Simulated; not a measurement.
TlI (wurtzite) (it has left that coordination), relaxed with r2SCAN, was run in a PAW code under altered settings. All numbers are computed, without spin polarisation but where a row says otherwise.

```
CELL_PARAMETERS angstrom
5.98658 0.00000 0.00000
-2.99329 5.18453 0.00000
0.00000 0.00000 7.03076
ATOMIC_POSITIONS crystal
Tl 0.33333 0.66667 0.93751
Tl 0.66667 0.33333 0.43751
I 0.33333 0.66667 0.43749
I 0.66667 0.33333 0.93749
```

The base run's other keys:
```yaml
kpoints:
  mp_grid: { grid: [3, 3, 2] }
hamiltonian:
  xc: hse06
scf:
  occupations: { method: fixed }
  n_extra_bands: 5
```

It takes 12 iterations with 4241 plane waves at 420 eV and 6 k points, and leaves a mean stress of +0.53 GPa. The gap over this mesh is 3.523 eV. It ran on 4 threads of Arm Neoverse N1, on a shared host.

Outcomes, with energy and stress as changes against the base:
```
                                    setting    outcome  ΔF (meV/atom)  Δ mean stress (GPa)  gap on the mesh (eV)  iterations  wall time
   PBE hybrid, exx coeff 0.2, omega 0.5 1/Å  converged              –                  0.0                 3.030          11       29 s
PBE hybrid, exx coeff 0.5, omega 0.2078 1/Å  converged              –                  0.0                 4.285          16       38 s
     scf.occupations: methfessel_paxton 0.2  converged            0.0                  0.0                 3.523          12       30 s
```
A dash marks a value that wasn't obtained or can't be compared. Stress is positive in compression. The base took 30 s. The base's mesh is coarse for a hybrid, so its own values aren't converged.

- PBE hybrid, exx coeff 0.2, omega 0.5 1/Å. That is 20 % exact exchange, screened with ω = 0.5 1/Å, against HSE06's 25 % screened at 0.208 1/Å. The mean stress moves by 0.0 GPa and the gap on the mesh by -0.493 eV (to 3.030). Totals of different functionals aren't comparable.
- PBE hybrid, exx coeff 0.5, omega 0.2078 1/Å. That is 50 % exact exchange, screened with ω = 0.2078 1/Å, against HSE06's 25 % screened at 0.208 1/Å. The mean stress moves by 0.0 GPa and the gap on the mesh by +0.761 eV (to 4.285). Totals of different functionals aren't comparable.

Within 1 meV an atom, 0.1 GPa and 0.005 eV of the base stay: scf.occupations: methfessel_paxton 0.2.

Spin-orbit coupling is left out; in compounds of Pb, Bi, Tl or Hg it can lower a gap by up to about 1 eV, split its edges or invert the bands.

The program warns that its thresholds are loose for a hybrid's stress.

The meshes of the hybrids are coarse, so their gaps aren't converged to the digits shown.
